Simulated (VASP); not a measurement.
**B9N11: single point with PBE+D3(BJ)**

The system is B9N11, a slab with vacuum.

```
B N
1.0
     7.53000    0.00000    0.00000
    -3.76500    6.52117    0.00000
     0.00000    0.00000   12.00000
B N
9 11
Direct
  0.99981 0.99877 0.07258
  0.99978 0.33212 0.07350
  0.99985 0.66546 0.07364
  0.33314 0.99876 0.07354
  0.33314 0.33212 0.07348
  0.33313 0.66548 0.07392
  0.66647 0.99880 0.07350
  0.66649 0.33210 0.07376
  0.66647 0.66545 0.07360
  0.22199 0.10989 0.07295
  0.22202 0.44322 0.07382
  0.22203 0.77657 0.07371
  0.55536 0.10989 0.07370
  0.55536 0.44323 0.07378
  0.55537 0.77657 0.07382
  0.88872 0.10987 0.07283
  0.88871 0.44324 0.07375
  0.88871 0.77660 0.07321
  0.97075 0.08844 0.35576
  0.05443 0.00348 0.34949
```

The cell was built by a generator and needn't be a form met in nature.

```json
{
 "Program": "VASP 6.6.1",
 "Task": "single point",
 "Functional": "PBE",
 "Dispersion": "D3(BJ)",
 "Potentials or basis": "VASP PAW PBE potentials, release 64 (B, N)",
 "Cutoff": "520 eV",
 "k mesh": "1 × 1 × 1",
 "Occupations": "fermi-dirac, width 0.02 eV",
 "Spin": "no spin polarisation",
 "Dipole correction": "no",
 "Further INCAR settings": "LREAL = Auto; ALGO = Fast; EDIFF = 1e-07; NBANDS = 57"
}
```

* Largest force: 1.743 eV/Å
* Band gap on the k mesh: 3.77 eV, direct
* Dispersion energy per atom: -0.076 eV

Forces in eV/Å, atoms in the order of the input:
```
B   -0.002  0.001 -0.003
B   -0.001  0.004 -0.002
B    0.003 -0.003  0.002
B    0.002 -0.003  0.001
B    0.001  0.003 -0.001
B    0.000  0.000  0.001
B   -0.002 -0.001 -0.001
B    0.001  0.000  0.000
B    0.000 -0.004  0.001
N   -0.002  0.003 -0.004
N    0.000 -0.003  0.002
N   -0.001  0.002 -0.001
N    0.001  0.001  0.003
N   -0.002  0.000  0.002
N    0.001  0.001  0.001
N    0.002  0.000 -0.002
N    0.000 -0.002  0.002
N   -0.003  0.001 -0.003
N   -1.500  0.876  0.118
N    1.502 -0.876 -0.116
```

Levels at points of the mesh, in eV from the valence-band top:
| k point | band 37 | band 38 | band 39 | band 40 | band 41 | band 42 | band 43 | band 44 | band 45 | band 46 |
| --- | --- | --- | --- | --- | --- | --- | --- | --- | --- | --- |
| (0.00, 0.00, 0.00) | -2.57 | -1.35 | -1.35 | 0.00 | 0.00 | 3.77 | 3.79 | 4.62 | 4.63 | 4.67 |

Run time: 3 min on 1 thread of AMD EPYC 7571, with other jobs on the host, peak memory 0.55 GiB.

Caveat: the standard files for N, O and F lose accuracy on very short bonds. A hybrid or GW would open this gap; PBE tends to underestimate it.
